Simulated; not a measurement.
Level of theory: DFT PBE, scalar-relativistic, plane waves, PAW. All cells share a 420 eV cutoff and Γ-centred k meshes spaced at most about 0.3 Å⁻¹ (2π included). No spin polarisation.

Each guess is relaxed in cell and atoms at zero pressure, on a coarse mesh first where it starts far from rest and then on a converged one. The steps can't lower the symmetry of the start, but it can rise. Energies are static (0 K, no zero-point motion).

Two unrelaxed guesses for Mg₃CdTe₄:

A.

```xyz
8
Lattice="4.2356 0.0000 0.0000 -2.1178 3.6681 0.0000 0.0000 0.0000 13.7264" Properties=species:S:1:pos:R:3 pbc="T T T"
Mg    0.0000    2.4454    6.8357
Mg    0.0000    2.4454   13.6989
Mg    2.1178    1.2227    3.4041
Cd    2.1178    1.2227   10.2673
Te    0.0000    2.4454    2.5668
Te    0.0000    2.4454    9.4300
Te    2.1178    1.2227    5.9984
Te    2.1178    1.2227   12.8616
```

B.

```xyz
8
Lattice="4.2287 0.0000 0.0000 -2.1143 3.6622 0.0000 0.0000 0.0000 13.7711" Properties=species:S:1:pos:R:3 pbc="T T T"
Mg    0.0000    0.0000    0.0000
Mg    0.0000    0.0000   10.3283
Mg    0.0000    0.0000    3.4428
Cd    0.0000    0.0000    6.8856
Te    0.0000    2.4415   12.0497
Te    0.0000    2.4415    5.1642
Te    2.1144    1.2207    1.7214
Te    2.1144    1.2207    8.6069
```

Task: Which guess leads to the lower structure, and by how much?

Result: A ends lower, by 91 meV/atom. A: P3m1 at 26.7 Å³/atom → P3m1 at 34.9 Å³/atom; B: P-3m1 at 26.7 Å³/atom → P-3m1 at 27.3 Å³/atom. Counting Te atoms around Cd and Mg (those within 1.25 times the shortest such distance or 1.15 times the sum of covalent radii), the end of A has Mg 4, Cd 4 and the end of B has Mg 6, Cd 6. End of A. Conventional cell: a = 4.628 Å, c = 15.072 Å. Around Mg on its first site lie 4 Te at 2.82–2.83 Å; around Cd lie 4 Te at 2.85–2.87 Å; Te on its first site is surrounded by 4 Mg at 2.82–2.83 Å; 5 more sites not described. End of B. Conventional cell: a = 4.268 Å, c = 13.854 Å. Mg on a site of symmetry -3m is surrounded by 6 Te at 3.00 Å and 2 Mg at 3.43 Å; Cd is surrounded by 6 Te at 3.05 Å and 2 Mg at 3.49 Å; Te on its first site is surrounded by 6 Mg at 3.00–3.01 Å; 2 more sites not described.

Ends held by symmetry can be saddle points. Neither end is the lowest form computed: that has Mg and Cd ordered on zinc blende sites, space group P-4m2 (No. 115) and lies 0 meV/atom below the better end. These runs have no spin–orbit coupling, which can matter for Te. Some candidate types were left out of the draw beforehand, so a known form may be missing.
